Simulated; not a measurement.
**Formation energy of PbO-type ZrN**

Level of theory: DFT, PBE, scalar-relativistic, no spin polarisation; plane waves to 420 eV with PAW datasets, Γ-centred 10×10×8 mesh, 0.05 eV Gaussian smearing; PAW files: the program's generated set soft_2.

This is a trial structure; measured cells of the compound in the Crystallography Open Database are in space group Fm-3m (rock salt).

It takes space group P4/nmm (No. 129, tetragonal). Conventional cell: a = 3.899 Å, b = 3.899 Å, c = 4.841 Å, α = 90.00°, β = 90.00°, γ = 90.00°. Around Zr (site symmetry 4mm) lie 4 N at 2.12 Å. Around N (site symmetry -4m2) lie 4 Zr at 2.12 Å. (Shells end 15 % past the nearest neighbour.)

The elements were computed in their standard states (gases as isolated molecules) with the same datasets, cutoff and functional. Total energies depend on the potentials used, so only differences within one code and one set of settings carry meaning.

Energy of the relaxed cell (4 atoms, smearing extrapolated to zero): -9140.190 eV. Elements, in eV/atom: Zr -4183.837, N -384.013.

Problem. What is the formation energy?

Solution. [-9140.190 − (2 × -4183.837 + 2 × -384.013)] / 4 = -1.12 eV/atom, or -108 kJ per mole of atoms.

The value is for 0 K, without zero-point energy and without any correction for the binding of gas molecules. The functional's error in the binding of N₂ enters directly. A negative value shows stability against the elements alone, not against other compounds or structures.

A formal count (Zr⁴⁺, N³⁻) leaves 1 electron a formula unit beyond the anions' closed shells. It goes into the bands above the anion p states, which fits the metal found.

Run time: the PBE single point behind this (4 atoms in its input) took 39 s of wall time on 2 threads of Intel Xeon Platinum 8488C (Sapphire Rapids), with a peak memory of 0.67 GiB. Command: `dft run input.yaml --threads 2 --pin off --max-ram 2662MiB --backend cpu --events-out ev --progress --plain --runs-dir out`. The host was shared, so the time is rough. The program was a development build.
